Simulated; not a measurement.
## Phonons of zincblende-structured YN

Method: PBEsol, scalar-relativistic; no spin polarisation; PAW, 420 eV, Gaussian smearing of 0.05 eV; PAW files: the program's generated set soft_2.

```yaml
crystal:
  lattice:
    - [0.00000, 2.61341, 2.61341]
    - [2.61341, 0.00000, 2.61341]
    - [2.61341, 2.61341, 0.00000]
  atoms:
    - { symbol: Y, position: [0.00000, 0.00000, 0.00000] }
    - { symbol: N, position: [0.25000, 0.25000, 0.25000] }
```

This is a trial structure; measured cells of the compound in the Crystallography Open Database are in space group Fm-3m (rock salt).

Force constants come from finite displacements in a 3×3×3 supercell (the unit cell's 9×9×9 k-mesh, folded to it); the long-range dipole term is included. Points in reciprocal vectors of this cell: Γ = (0.000, 0.000, 0.000), X = (-0.500, -0.500, 0.000), U = (-0.375, -0.375, 0.250), K = (-0.375, 0.000, 0.375), L = (0.000, 0.000, 0.500), W = (-0.500, -0.250, 0.250).

Task: Is the structure dynamically stable along this path, and where does the spectrum end?

Result: Yes: no branch is imaginary beyond numerical noise. The highest frequency is 597 cm⁻¹, at Γ. Points that don't fit the supercell are interpolated.

Frequencies at the named points (cm⁻¹, imaginary ones negative):
| point | ω (cm⁻¹) |
| --- | --- |
| Γ | 0 0 0 443 443 597 |
| X | 174 174 256 381 381 568 |
| U | 149 211 237 394 414 545 |
| K | 149 211 237 394 414 545 |
| L | 102 102 261 421 421 550 |
| W | 181 206 230 387 428 537 |

Task: What does the harmonic approximation give for the vibrational free energy, entropy and heat capacity?

Result: Zero-point energy 57.9 meV/atom.
| T (K) | F_vib (meV/atom) | S (J/K per mole of atoms) | C_V (J/K per mole of atoms) |
| --- | --- | --- | --- |
| 100 | 55.6 | 6.0 | 9.0 |
| 200 | 44.7 | 14.8 | 16.5 |
| 300 | 25.3 | 22.3 | 20.2 |
| 400 | -1.0 | 28.4 | 22.0 |
| 500 | -33.2 | 33.4 | 23.0 |
| 600 | -70.0 | 37.7 | 23.5 |
| 700 | -111.0 | 41.3 | 23.9 |
| 800 | -155.5 | 44.5 | 24.1 |
| 900 | -203.2 | 47.4 | 24.3 |
| 1000 | -253.6 | 49.9 | 24.4 |

The highest mode, 597 cm⁻¹, is worth 860 K. At 300 K the heat capacity has reached 81 % of the classical limit 3R = 24.9 J/K per mole of atoms, since the stiffer modes are still partly frozen out.

Run time: 3.2 min on 4 threads of Arm Neoverse V1 (shared host), peak memory 5.1 GiB.

